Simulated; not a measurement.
Calculated ¹³⁵Ba nuclear quadrupole resonance for BaH2 at a changed volume

Cell: an entry of the Crystallography Open Database (COD), relaxed with PBE at fixed cell and then changed (volume scaled by 0.97).

Space group Pnma (No. 62); a = 6.7234, b = 4.1259, c = 7.7786 Å.

| site | Wyckoff | site symmetry | x | y | z |
| --- | --- | --- | --- | --- | --- |
| Ba | 4c | .m. | 0.2606 | 0.2500 | 0.8882 |
| H5 | 4c | .m. | 0.0279 | 0.2500 | 0.1812 |
| H9 | 4c | .m. | 0.6459 | 0.2500 | 0.9282 |

One atom of each set is listed.

Computed with an electronic-structure code: DFT, PBE, plane waves and PAW (field gradients read without the response of the frozen cores, which leaves them typically 4 to 6 % off), scalar-relativistic, 420 eV cutoff, Γ-centred 4×7×4 k-points, Fermi–Dirac smearing 0.02 eV.

¹³⁵Ba: I = 3/2, Q = 153.0 mb (year-2017 value). Static lattice, zero field.

**Question.** Predict the zero-field ¹³⁵Ba lines of each site.

**Answer.** For I = 3/2 there is one line, ν = (|C_Q|/2)(1 + η²/3)^½.

```
site  atoms  V_zz (10²¹ V/m²)  C_Q (MHz)     η  line frequencies (MHz)
  Ba      4              5.24       19.4  0.80                    10.7
```

**Question.** And for ¹³⁷Ba (I = 3/2, Q = 236.0 mb) on Ba?

**Answer.** C_Q scales with Q to 29.9 MHz, with lines at 16.5 MHz.

Without spin–orbit coupling (the program notes it for Ba) the gradients can shift by some per cent, and by up to a factor of two, as the program warns.

Cost: the run behind this (12 atoms in its input) took 9.5 s on one thread of AMD EPYC 9R14 (Zen 4), with a peak memory of 0.58 GiB. Command: `dft run input.yaml --threads 1 --pin off --max-ram 3072MiB --backend cpu --events-out ev --progress --plain --runs-dir out`. The host was shared with other jobs. The program was a development build.
